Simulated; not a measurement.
An input:

```yaml
crystal:
  lattice:
    - [0.0, 3.4882640211, 3.4882640211]
    - [3.4882640211, 0.0, 3.4882640211]
    - [3.4882640211, 3.4882640211, 0.0]
  atoms:
    - { symbol: Cd, position: [0.125, 0.125, 0.125] }
    - { symbol: Cd, position: [0.875, 0.875, 0.875] }
hamiltonian:
  xc: rpbe
  pseudopotentials:
    kind: paw
    paw:
      Cd: "pseudopotentials/Cd.paw"
basis:
  ecutwfc: 420
  fft_grid_basis: typed
kpoints:
  mp_grid: { grid: [13, 13, 13], shift: [0, 0, 0] }
magnetization:
  spin_polarized: false
scf:
  occupations: { method: fermi_dirac, width: 0.1 }
output:
  write_density: true
  write_potential: true
  elf: true
  volumetric_format: npy
```

and its output:

```
Engine: dft, x86_64-unknown-linux-gnu
Pseudopotentials: kind: paw
Pseudopotential: Cd, paw, valence charge 20, recommended cutoff 420 eV (normal) 
Functional definition: RPBE
  parameter kappa = 0.804
  parameter beta = 0.06672455060314922
  exchange = rpbe_x(kappa = kappa, mu = beta*pi^2/3)
  correlation = pbe_c(beta = beta)
Crystal: 2 atoms, lattice volume = 84.890 Å³
Basis set: ecut = 420 eV, 1639 PW (Γ)
Bands: 24, of which v1, the nominal top of the filled ones, is band 20 counted from 1 (19 counted from 0)
Symmetry: 48 space group operations
Space group: Fd-3m (ITA 227), of the structure as read, at distance tolerance 4.4e-5 Å
k-points: 84 of 2197
Non-local potential: Cd, projectors of the file, l = 0: 3, l = 1: 2, l = 2: 2, l = 3: 1
PAW form: soft (Blöchl's): semilocal exchange-correlation on the pseudo side does not see the compensation charge
PAW frozen core: Cd, regenerated for the run's functional, and the local potential with it (the file was generated under x = pbe(κ = 0.804, μ = 0.2195149727645171), c = pbe(β = 0.06672455060314922))
PAW one-centre angular grid: Cd, 590 points (default); XC on 64 Gauss nodes
Initial density: superposition of atomic densities (neutral atoms: chi_scale 0, normalization atom), corrected by the library's trained network
Initial wavefunctions: pseudopotential atomic-orbital guess
Functional: x = rpbe, c = pbe(β = 0.06672455060314922)
SCF iter   1: F=—  HF=-16524.923379 eV  |F-HF|=—  |Δ(HF+E_count)|=         —  Δρ=2.70e-3  dr2=4.94e-3  ethr=1.77e-3  ⟨swp⟩=5.2  Hψ=8053  notcnv=0
SCF iter   2: F=—  HF=-16524.925908 eV  |F-HF|=—  |Δ(HF+E_count)|=   2.53e-3  Δρ=3.55e-3  dr2=7.82e-3  ethr=1.23e-5  ⟨swp⟩=2.0  Hψ=4666  notcnv=0
SCF iter   3: F=—  HF=-16524.923085 eV  |F-HF|=—  |Δ(HF+E_count)|=   2.82e-3  Δρ=1.52e-4  dr2=9.09e-6  ethr=1.23e-5  ⟨swp⟩=2.0  Hψ=3523  notcnv=0
SCF iter   4: F=—  HF=-16524.923097 eV  |F-HF|=—  |Δ(HF+E_count)|=   1.20e-5  Δρ=1.65e-5  dr2=1.46e-7  ethr=2.27e-8  ⟨swp⟩=2.0  Hψ=3740  notcnv=0
iter 5 did not close the SCF: its close was put off for the readings that it lacked (scf_convergence_deferred on its scf_iter line)
SCF iter   5: F=-16524.923099 eV  HF=-16524.923099 eV  |F-HF|=2.86e-8  |Δ(HF+E_count)|=   1.72e-6  Δρ=2.00e-6  dr2=4.30e-9  ethr=3.66e-10  ⟨swp⟩=2.5  Hψ=3114  notcnv=0
SCF iter   6: F=-16524.923099 eV  HF=-16524.923099 eV  |F-HF|=1.34e-9  |Δ(HF+E_count)|=   3.55e-8  Δρ=4.65e-7  dr2=4.73e-10  ethr=1.07e-11  ⟨swp⟩=1.0  Hψ=5487  notcnv=0
SCF 1 converged in 6 iterations: F = -16524.923099 eV  dr2 = 4.73e-10
SCF converged after 6 iterations
Free energy (F): -16524.923099 eV
Harris-Foulkes:  -16524.923099 eV  (|F-HF|=1.34e-9)
Internal energy: -16524.882553 eV  (E = F + TS)
E sigma→0 (E₀):  -16524.902826 eV
Entropy (-TS):   -0.040546 eV (-20.273 meV/atom)
Fermi energy:    5.934335 eV
--- Per-component energies (eV) ---
  E_band       = -1128.833020
  E_kinetic    = 1009.027067
  E_local      = -8546.942264  (includes V_loc(G=0)·N_el)
  E_nonlocal   = 61.367060
  E_hartree    = 3933.471703
  E_xc         = -352.823408
  E_vxc        = -440.985502  (∫ρ·V_xc dr)
  E_paw        = -8181.389623  (= ΣΔE_a)
  E_vpaw       = -1078.243950  (= ΣTr[D̂ρ^β])
  E_aug_tail   = 0.000028  (compensation charges beyond the density's cutoff)
  E_ewald      = -4447.368756
  E_core_change = -0.224359  (= ΣΔE_core)
  E_smearing   = -0.040546  (= −TS)
  E_closure    = 0.000000  (closes the sum)
  Σ components = -16524.923099   (vs F -16524.923099, Δ=0.00e0)
--- Band table (eV; the first three rows and the last of 84) ---
  k-point 0: bands = ["-96.9783", "-96.9750", "-58.0386", "-58.0386", "-58.0386", "-58.0220", "-58.0220", "-58.0220", "-3.1414", "-3.1414", "-3.1414", "-3.0995", "-3.0995", "-2.6121", "-2.6121", "-2.6121", "-2.5199", "-2.5199", "0.0518", "9.5954", "9.6223", "9.6223", "9.6223", "10.8745"]
  k-point 1: bands = ["-96.9782", "-96.9751", "-58.0387", "-58.0387", "-58.0385", "-58.0221", "-58.0219", "-58.0219", "-3.1548", "-3.1548", "-3.1403", "-3.0823", "-3.0823", "-2.6184", "-2.6184", "-2.6166", "-2.5151", "-2.5151", "0.1077", "8.5374", "9.4578", "9.4578", "10.0607", "11.0641"]
  k-point 2: bands = ["-96.9781", "-96.9752", "-58.0389", "-58.0389", "-58.0383", "-58.0224", "-58.0217", "-58.0217", "-3.1728", "-3.1728", "-3.1370", "-3.0542", "-3.0542", "-2.6321", "-2.6321", "-2.6290", "-2.5050", "-2.5050", "0.2746", "7.3658", "9.1396", "9.1396", "9.9149", "11.4213"]
  k-point 83: bands = ["-96.9768", "-96.9765", "-58.0409", "-58.0407", "-58.0312", "-58.0294", "-58.0199", "-58.0197", "-3.2497", "-3.2431", "-2.9988", "-2.9442", "-2.8650", "-2.8078", "-2.7811", "-2.7300", "-2.4211", "-2.4140", "2.8639", "3.4185", "5.9671", "6.3387", "11.8081", "11.8624"]
```

Run time: the run behind this (2 atoms in its input) took 2.6 s of wall time on 2 threads (processor not recorded). The program was a development build.
